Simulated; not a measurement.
Level of theory: DFT PBE, scalar-relativistic, plane waves, PAW. Settings: cutoff 420 eV, Γ-centred meshes spaced at most about 0.3 Å⁻¹, and about 0.25 Å⁻¹ or finer for metals (2π included), Gaussian smearing. No spin polarisation.

Temperature and zero-point effects are left out.

Compare these two cells of HfBi₃O, each relaxed at this level.

A.

```
CELL_PARAMETERS angstrom
6.53103 0.00000 0.00000
-3.26551 5.65604 0.00000
0.00000 0.00000 3.86834
ATOMIC_POSITIONS crystal
Hf 0.00000 0.00000 0.00000
Bi 0.50000 0.00000 0.50000
Bi 0.00000 0.50000 0.50000
Bi 0.50000 0.50000 0.50000
O 0.00000 0.00000 0.50000
```

B.

```
CELL_PARAMETERS angstrom
4.91602 0.00000 0.00000
0.00000 4.91602 0.00000
0.00000 0.00000 4.91602
ATOMIC_POSITIONS crystal
Hf 0.00000 0.00000 0.00000
Bi 0.50000 0.00000 0.50000
Bi 0.50000 0.50000 0.00000
Bi 0.00000 0.50000 0.50000
O 0.50000 0.50000 0.50000
```

Question: Which would you expect to be lower, and how large is the difference?

Answer: A is lower, by 0.36 eV/atom. A has space group P6/mmm (No. 191), 28.6 Å³/atom and no gap on its mesh; B has the antiperovskite type, space group Pm-3m (No. 221), 23.8 Å³/atom and no gap. Counting Bi or Hf atoms around O (for each partner element, those within 1.25 times its shortest distance or 1.15 times the sum of covalent radii, where it is the nearest in units of that sum or under 1.3), A has O 2 and B has O 6. The lower one is the more open, so pressure narrows the difference. In A, Hf is surrounded by 2 O at 1.93 Å, 12 Bi at 3.80 Å and 2 Hf at 3.87 Å; around Bi lie 4 Bi at 3.27 Å, 2 O at 3.27 Å, 4 Hf at 3.80 Å and 2 Bi at 3.87 Å; O is surrounded by 2 Hf at 1.93 Å and 6 Bi at 3.27 Å. In B, Hf has 12 Bi at 3.48 Å; Bi is surrounded by 2 O at 2.46 Å, 4 Hf at 3.48 Å and 8 Bi at 3.48 Å; O has 6 Bi at 2.46 Å. Both come from invented guesses. The lowest form computed isn't among them: it has space group P6/mmm (No. 191), 29.4 Å³/atom and lies 232 meV/atom below the best shown.

These runs have no spin–orbit coupling, which can matter for Bi and Hf. A magnetic state wasn't ruled out in cells without spin, among them P6/mmm, Pm-3m. Cells relaxed within their symmetry can be saddle points. Some types were kept out of the candidates beforehand, so the set may lack a known form.
